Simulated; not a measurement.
The calculation used an electronic-structure code, DFT PBE, scalar-relativistic, plane waves, PAW. All cells share a 420 eV cutoff and Γ-centred k meshes spaced about 0.3 Å⁻¹ or finer (0.25 for metals, 2π included). No spin polarisation.

All energies are static (0 K, no zero-point motion).

Two forms of TlCl were relaxed alike.

A.

Space group Cmcm (No. 63). a = 4.220 Å, b = 15.739 Å, c = 7.822 Å, α = 90.00°, β = 90.00°, γ = 90.00°
```
atom  site  symmetry       x       y       z
  Tl    8f       m.. 0.0000  0.8796  0.4921
  Cl    4c       m2m  0.0000  0.5371  0.2500
  Cl    4c       m2m  0.0000  0.7322  0.7500
```

B.

Space group Fm-3m (No. 225). a = 6.531 Å, b = 6.531 Å, c = 6.531 Å, α = 90.00°, β = 90.00°, γ = 90.00°
```tsv
atom	site	symmetry	x	y	z
Tl	4a	m-3m	0.0000	0.0000	0.0000
Cl	4b	m-3m	0.5000	0.0000	0.0000
```

Question: Which is lower in energy, and by how much?

Answer: B is lower, by 34 meV/atom. A has space group Cmcm (No. 63), 32.5 Å³/atom and a gap of 2.33 eV on its mesh; B has the rock salt type, space group Fm-3m (No. 225), 34.8 Å³/atom and a gap of 2.56 eV. Counting Cl atoms around Tl (those within 1.25 times the shortest such distance or 1.15 times the sum of covalent radii; a plus sign parts nearer from farther groups; the shortest distance is added where it is long for a bond), A has Tl 5+2 from 3.1 Å and B has Tl 6 from 3.3 Å. In A, Tl is surrounded by 5 Cl at 3.07–3.34 Å and 2 Cl at 3.77 Å; Cl on its first site is surrounded by 4 Tl at 3.20 Å; Cl on its second site has 2 Tl at 3.07 Å and 4 Tl at 3.34 Å. In B, Tl has 6 Cl at 3.27 Å; around Cl lie 6 Tl at 3.27 Å. Both come from trial cells of a structure search. The part of the Crystallography Open Database at hand lists TlCl in space group No. 221, which no cell shown has.

Weakly bound directions are ill-defined at this level, which has no dispersion term (Cmcm), and this can change margins and order among such cells. Spin–orbit coupling, which can matter for Tl, is left out. Kohn–Sham gaps at this level usually fall short of measured ones. The missing spin–orbit coupling can work the other way here. With atoms moved at random, B came back. A had no clear such test and can be a saddle point.

Wall time of the runs, where recorded: PBE cell relaxation (2 runs, 2 to 8 atoms), 7.1 s to 3.9 min each on one thread; PBE phonon run, 2.6 min on 3 threads. They ran on Intel Xeon Platinum 8259CL (Skylake/Cascade Lake). Launch command of the longest: `dft run input.yaml --threads 1 --pin off --max-ram 2560MiB --backend cpu --events-out ev --progress --plain --runs-dir out`. The times give a sense of scale, and aren't a controlled comparison. The hosts were shared, so the times are rough. The program was a development build.
